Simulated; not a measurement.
These are results of DFT PBE, scalar-relativistic, plane waves, PAW, not measurements. All cells share a 420 eV cutoff and Γ-centred k meshes spaced at most about 0.3 Å⁻¹ (about 0.25 or finer for metals, 2π included). Spin is collinear in cells that carry moments; the others ran without spin or lost their moments.

Temperature and zero-point effects are left out.

Compare these two cells of Na2V2Te3, each relaxed at this level.

A. (no moments)

```xyz
7
Lattice="4.6500 0.0000 0.0000 -2.3250 4.0270 0.0000 0.0000 0.0000 10.4489" Properties=species:S:1:pos:R:3 pbc="T T T"
Na    0.0000    2.6847    9.3853
Na    2.3250    1.3423    1.0635
V     0.0000    2.6847    4.7872
V     2.3250    1.3423    5.6617
Te    0.0000    0.0000    5.2244
Te    0.0000    2.6847    2.2191
Te    2.3250    1.3423    8.2297
```

B. (opposed moments near 1.7 μB on the magnetic atoms; signs in the order of the file 0 0 + − 0 0 0)

```xyz
7
Lattice="4.7521 0.0000 0.0000 -2.3760 4.1154 0.0000 0.0000 0.0000 10.4112" Properties=species:S:1:pos:R:3 pbc="T T T"
Na    0.0000    2.7436    9.3005
Na    2.3760    1.3718    1.1107
V     0.0000    2.7436    4.7445
V     2.3760    1.3718    5.6668
Te    0.0000    0.0000    5.2056
Te    0.0000    2.7436    2.1641
Te    2.3760    1.3718    8.2471
```

Question: Which magnetic state is lower, and by how much?

Answer: B is lower, by 12 meV/atom. The two are one arrangement of atoms in two magnetic states, so this is the energy between those states, with the strain that each brings. A has space group P-3m1 (No. 164), 28.0 Å³/atom and no gap on its mesh; B has space group P-3m1 (No. 164), 29.1 Å³/atom and no gap. The lower one is the more open, so pressure narrows the difference. Both come from invented guesses.

For metals, differences of a few meV/atom aren't resolved. Spin–orbit coupling, which can matter for Te, is left out. Another magnetic order may lie lower.
